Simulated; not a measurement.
Theory: DFT PBE, scalar-relativistic, plane waves, PAW. Settings: cutoff 420 eV, Γ-centred meshes spaced at most about 0.3 Å⁻¹ (2π included), Gaussian smearing. No spin polarisation in the final relaxations.

These are static total energies at zero pressure. Both are relaxed sheets, periodic along a and b.

Two forms of SiSe2 were relaxed alike.

A.

```xyz
3
Lattice="3.5082 0.0000 0.0000 -1.7541 3.0382 0.0000 0.0000 0.0000 28.6212" Properties=species:S:1:pos:R:3 pbc="T T F"
Si    0.0000    0.0000    8.5131
Se    1.7541    1.0127    9.9496
Se    0.0000    2.0254    7.0763
```

B.

```xyz
3
Lattice="7.9188 0.0000 0.0000 0.0000 3.3278 0.0000 0.0000 0.0000 23.8000" Properties=species:S:1:pos:R:3 pbc="T T F"
Si    3.9594    0.0000    7.0000
Se    5.6168    1.6639    7.0000
Se    2.3020    1.6639    7.0000
```

Question: Which is lower in energy, and by how much?

Answer: A is lower, by 0.37 eV/atom. A has layer group p-3m1 (No. 72), 3.6 Å²/atom and a gap of 0.49 eV on its mesh; B has layer group pmmm (No. 37), 8.8 Å²/atom and a gap of 0.54 eV. Counting Se atoms around Si (those within 1.25 times the shortest such distance or 1.15 times the sum of covalent radii), A has Si 6 and B has Si 4. Both come from invented guesses.

No dispersion correction is applied, so the spacing and binding between layers, chains or molecules are poorly described (pmmm), and this can change margins and order among such cells. Kohn–Sham gaps at this level usually fall short of measured ones. Cells relaxed within their symmetry can be saddle points.

Cost: of two of the runs behind this (PBE cell relaxation; inputs of 3 atoms), the shorter took 60 s of wall time and the longer 2.7 min, on one thread of Arm Neoverse V2. Launch command: `dft run input.yaml --threads 1 --pin off --max-ram 2560MiB --backend cpu --events-out ev --progress --plain --runs-dir out`. The hosts were shared with other jobs. The program was a development build.
